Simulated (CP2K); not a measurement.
Runs of CP2K 2026.2 on TiP. Symmetry: F-43m, No. 216, cubic system. Conventional cell: a = 5.551 Å, b = 5.551 Å, c = 5.551 Å, α = 90.00°, β = 90.00°, γ = 90.00°. Ti (site symmetry -43m) has 4 P at 2.40 Å as nearest neighbours. Around P (site symmetry -43m) lie 4 Ti at 2.40 Å. The cell was built by a generator and needn't be a form met in nature.

```csv
task,level,points a segment of the path (NPOINTS),bands added on the path,cutoff of the non-local correlation (Ry),gap on the mesh (eV),pressure (GPa)
band structure,SCAN,8,2,-,none,-0.9
single point,optB88-vdW,-,-,300,none,(a)
single point,BLYP,-,-,-,none,3.7
single point,vdW-DF-cx,-,-,300,none,-1.5
band structure,PBEsol,8,2,-,none,(b)
```

Alike in all rows: potentials or basis POTENTIAL_UZH Ti GTH-PBE-q12, P GTH-PBE-q5; TZVP-MOLOPT-PBE-GTH basis; no spin polarisation; cell as given; k mesh 8 × 8 × 8; smearing fermi-dirac 0.05 eV.

Estimate the missing entries.

(a) 0.2; (b) -2.1.

Caveats: the potentials were made for another functional, which shifts forces and pressure; the basis of atomic orbitals isn't converged, which shifts pressures, moduli and gaps.

A gap of «none» marks a metal or a gap under the smearing width.

Runs at the PBE level aren't shown here.

Wall time of the runs with 2 atoms in the input: PBEsol band structure, 35 s; optB88-vdW single point, 35 s; BLYP single point, 37 s; vdW-DF-cx single point, 38 s; SCAN band structure, 1.7 min. They ran on one thread of AMD EPYC 9R45 (Zen 5). This isn't a like-for-like benchmark. The hosts were shared with other jobs, which can slow a run.
